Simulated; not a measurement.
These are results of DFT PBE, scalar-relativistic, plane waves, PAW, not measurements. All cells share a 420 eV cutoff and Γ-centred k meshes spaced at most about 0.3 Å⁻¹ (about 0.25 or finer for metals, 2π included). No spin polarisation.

Each guess is relaxed in cell and atoms at zero pressure, on a coarse mesh first where it starts far from rest and then on a converged one. The steps can't lower the symmetry of the start, but it can rise. Energies are static (0 K, no zero-point motion).

Two unrelaxed guesses for Sn₃GeO:

A.

```cif
data_structure
_symmetry_space_group_name_H-M 'Fm-3m'
_symmetry_Int_Tables_number 225
_cell_length_a 9.6404
_cell_length_b 9.6404
_cell_length_c 9.6404
_cell_angle_alpha 90.000
_cell_angle_beta 90.000
_cell_angle_gamma 90.000
_cell_volume 895.95
loop_
_atom_site_label
_atom_site_type_symbol
_atom_site_symmetry_multiplicity
_atom_site_Wyckoff_symbol
_atom_site_fract_x
_atom_site_fract_y
_atom_site_fract_z
_atom_site_occupancy
Sn1 Sn 24 e 0.76357 0.00000 0.00000 1
Ge1 Ge 4 a 0.00000 0.00000 0.00000 1
Ge2 Ge 4 b 0.50000 0.00000 0.00000 1
O1 O 8 c 0.25000 0.75000 0.75000 1
```

B.

```cif
data_structure
_symmetry_space_group_name_H-M 'Pm-3m'
_symmetry_Int_Tables_number 221
_cell_length_a 5.6259
_cell_length_b 5.6259
_cell_length_c 5.6259
_cell_angle_alpha 90.000
_cell_angle_beta 90.000
_cell_angle_gamma 90.000
_cell_volume 178.06
loop_
_atom_site_label
_atom_site_type_symbol
_atom_site_symmetry_multiplicity
_atom_site_Wyckoff_symbol
_atom_site_fract_x
_atom_site_fract_y
_atom_site_fract_z
_atom_site_occupancy
Sn1 Sn 3 d 0.50000 0.00000 0.00000 1
Ge1 Ge 1 b 0.50000 0.50000 0.50000 1
O1 O 1 a 0.00000 0.00000 0.00000 1
```

Question: Which guess leads to the lower structure, and by how much?

Answer: B ends lower, by 1.01 eV/atom. A: Fm-3m at 22.4 Å³/atom → Pm-3m at 30.3 Å³/atom; B: Pm-3m at 35.6 Å³/atom → Pm-3m (antiperovskite type) at 22.9 Å³/atom. Counting Ge or Sn atoms around O (for each partner element, those within 1.25 times its shortest distance or 1.15 times the sum of covalent radii, where it is the nearest in units of that sum or under 1.3; the shortest distance is added where it exceeds 1.18 times the sum of covalent radii), the end of A has O 12 from 3.8 Å and the end of B has O 6 from 2.4 Å. End of A. Conventional cell: a = 5.330 Å. Sn has 2 Ge at 2.67 Å, 4 O at 3.77 Å and 8 Sn at 3.77 Å; Ge has 6 Sn at 2.67 Å; O has 12 Sn at 3.77 Å (long against the sum of covalent radii). End of B. Conventional cell: a = 4.855 Å. Sn has 2 O at 2.43 Å, 4 Ge at 3.43 Å and 8 Sn at 3.43 Å; Ge is surrounded by 12 Sn at 3.43 Å; around O lie 6 Sn at 2.43 Å.

Ends held by symmetry can be saddle points. Neither end is the lowest form computed: that has space group R3 (No. 146) and lies 152 meV/atom below the better end. O stands nearly free of neighbours here, and without spin polarisation the energy of such atoms comes out too high. Some types were kept out of the candidates beforehand, so the set may lack a known form.
